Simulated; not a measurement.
P₃N₅: reading a single point

```yaml
crystal:
  lattice:
    - [0.01345, 2.50841, 0.02605]
    - [-0.05340, 0.04387, 4.32576]
    - [6.56688, 1.26540, -2.22796]
  atoms:
    - { symbol: N, position: [0.09370, 0.96167, 0.79382] }
    - { symbol: N, position: [0.89192, 0.16538, 0.20150] }
    - { symbol: N, position: [0.51434, 0.52122, 0.99057] }
    - { symbol: P, position: [0.70013, 0.77131, 0.64210] }
    - { symbol: P, position: [0.32145, 0.14656, 0.35638] }
    - { symbol: P, position: [0.96151, 0.31204, 0.00633] }
    - { symbol: N, position: [0.80963, 0.92630, 0.44935] }
    - { symbol: N, position: [0.23165, 0.48314, 0.55795] }
```

The numbers come from plane-wave PAW DFT: r2SCAN, no spin polarisation, 500 eV, 7×5×3 (shifted by 0.5, 0, 0.5 steps) k points, fermi-dirac occupations (width 0.1 eV). Nothing was relaxed.

Q: Is it stable against the elements?

A: -0.12 eV an atom against the elements' usual phases (free molecules for gases, crystals otherwise, with no correction for O₂ or N₂), so it is bound against them; other compounds may still compete. Relaxing would lower it.

Q: What is the character of the valence top and the conduction bottom?

A: Within 0.7 eV of the edges, the states project mainly on N p (92 %) below the gap and on N p (34 %), P p (31 %) and P s (18 %) above it.

Q: How is the charge shared?

A: Bader charges in e: P +3.54 to +3.65, N -2.24 to -2.05. In the mean P gives up most and N takes most.

Q: Metal or insulator? Give the gap.

A: The gap on the k mesh is 2.75 eV; the mesh may miss the band edges, so the true gap of this level can be smaller.

Q: Which atom feels the largest force, and which way?

A: The largest is on P6: 6.86 eV/Å, components (-1.91, 6.41, -1.54). It makes 147° with the line to a nearest neighbour, N3 at 1.47 Å, pointing away from it.

Q: What does the stress say?

A: The pressure is 16.7 GPa (compression positive), so with the atoms held at these fractions the cell would first expand; the forces are large, so a full relaxation may end otherwise. The principal stresses -11.2, 9.4, 51.8 GPa differ, so its shape would change too.

Origin: a strained cell with displaced atoms, so it need not be a known compound. Caveats: an odd or shifted mesh can miss the band edges, so this level's true gap may be smaller; atoms or cell far from equilibrium.

Cost: the run behind this (8 atoms in its input) took 99 s on 2 threads (processor not recorded). The program was a development build.
